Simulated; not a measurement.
Input

```yaml
crystal:
  lattice:
    - [2.6156052913, 0.0, 0.0]
    - [0.0, 2.6156052913, 0.0]
    - [0.0, 0.0, 2.6156052913]
  atoms:
    - { symbol: Pd, position: [0.0, 0.0, 0.0] }
hamiltonian:
  xc: pbe
  pseudopotentials:
    kind: paw
    paw:
      Pd: "pseudopotentials/Pd.paw"
basis:
  ecutwfc: 420
  fft_grid_basis: typed
kpoints:
  mp_grid: { grid: [13, 13, 13], shift: [0, 0, 0] }
magnetization:
  spin_polarized: false
scf:
  occupations: { method: fermi_dirac, width: 0.1 }
  lower_state_search: "off"
output:
  stress: true
```

Output

```
Engine: dft, x86_64-unknown-linux-gnu
Pseudopotentials: kind: paw
Pseudopotential: Pd, paw, valence charge 18, recommended cutoff 420 eV (normal) 
Functional definition: PBE
  parameter kappa = 0.804
  parameter beta = 0.06672455060314922
  exchange = pbe_x(kappa = kappa, mu = beta*pi^2/3)
  correlation = pbe_c(beta = beta)
Crystal: 1 atoms, lattice volume = 17.894 Å³
Basis set: ecut = 420 eV, 365 PW (Γ)
Bands: 13, of which v1, the nominal top of the filled ones, is band 9 counted from 1 (8 counted from 0)
Symmetry: 48 space group operations
Space group: Pm-3m (ITA 221), of the structure as read, at distance tolerance 2.6e-5 Å
k-points: 84 of 2197
Non-local potential: Pd, projectors of the file, l = 0: 2, l = 1: 2, l = 2: 2, l = 3: 1
PAW form: soft (Blöchl's): semilocal exchange-correlation on the pseudo side does not see the compensation charge
PAW one-centre angular grid: Pd, 590 points (default); XC on 64 Gauss nodes
Initial density: superposition of atomic densities (neutral atoms: chi_scale 0, normalization atom), corrected by the library's trained network
Initial wavefunctions: pseudopotential atomic-orbital guess
Functional: x = pbe(κ = 0.804, μ = 0.2195149727645171), c = pbe(β = 0.06672455060314922)
SCF iter   1: F=—  HF=-6972.368588 eV  |F-HF|=—  |Δ(HF+E_count)|=         —  Δρ=6.57e-3  dr2=2.26e-3  ethr=1.77e-3  ⟨swp⟩=5.0  Hψ=6231  notcnv=0
SCF iter   2: F=—  HF=-6972.368127 eV  |F-HF|=—  |Δ(HF+E_count)|=   4.61e-4  Δρ=3.19e-3  dr2=3.62e-4  ethr=1.26e-5  ⟨swp⟩=1.1  Hψ=1785  notcnv=0
SCF iter   3: F=—  HF=-6972.368187 eV  |F-HF|=—  |Δ(HF+E_count)|=   5.99e-5  Δρ=9.75e-4  dr2=1.43e-4  ethr=2.01e-6  ⟨swp⟩=1.9  Hψ=1535  notcnv=0
SCF iter   4: F=—  HF=-6972.368154 eV  |F-HF|=—  |Δ(HF+E_count)|=   3.29e-5  Δρ=1.28e-4  dr2=7.17e-7  ethr=7.93e-7  ⟨swp⟩=2.2  Hψ=1496  notcnv=0
SCF iter   5: F=—  HF=-6972.368153 eV  |F-HF|=—  |Δ(HF+E_count)|=   1.62e-6  Δρ=2.48e-5  dr2=1.00e-7  ethr=3.98e-9  ⟨swp⟩=2.1  Hψ=1658  notcnv=0
SCF iter   6: F=-6972.368153 eV  HF=-6972.368153 eV  |F-HF|=1.43e-9  |Δ(HF+E_count)|=   2.72e-8  Δρ=4.81e-6  dr2=3.44e-9  ethr=5.56e-10  ⟨swp⟩=3.1  Hψ=2959  notcnv=0
SCF 1 converged in 6 iterations: F = -6972.368153 eV  dr2 = 3.44e-9
SCF converged after 6 iterations
Free energy (F): -6972.368153 eV
Harris-Foulkes:  -6972.368153 eV  (|F-HF|=1.43e-9)
Internal energy: -6972.323905 eV  (E = F + TS)
E sigma→0 (E₀):  -6972.346029 eV
Entropy (-TS):   -0.044248 eV (-44.248 meV/atom)
Fermi energy:    15.428132 eV
--- Per-component energies (eV) ---
  E_band       = -210.738046
  E_kinetic    = 514.013171
  E_local      = -2108.289806  (includes V_loc(G=0)·N_el)
  E_nonlocal   = 217.800509
  E_hartree    = 853.447750
  E_xc         = -167.941081
  E_vxc        = -210.576035  (∫ρ·V_xc dr)
  E_paw        = -3750.894627  (= ΣΔE_a)
  E_vpaw       = -330.584585  (= ΣTr[D̂ρ^β])
  E_aug_tail   = 0.000195  (compensation charges beyond the density's cutoff)
  E_ewald      = -2530.460016
  E_smearing   = -0.044248  (= −TS)
  E_closure    = 0.000000  (closes the sum)
  Σ components = -6972.368153   (vs F -6972.368153, Δ=0.00e0)
--- Stress (GPa, compression-positive) ---
       -0.151237       0.000000       0.000000
        0.000000      -0.151237       0.000000
        0.000000       0.000000      -0.151237
  P = ⅓ Tr σ = -0.1512 GPa (-1.512 kbar)
```

Launched by

```sh
dft run input.yaml --threads 1 --pin off --max-ram 3584MiB --backend cpu --events-out ev --progress --plain --runs-dir out
```

On 1 thread of Intel(R) Xeon(R) Platinum 8259CL CPU @ 2.50GHz (Skylake/Cascade Lake) (shared host) this took about 2.5 s of wall time and 2 s of CPU time.
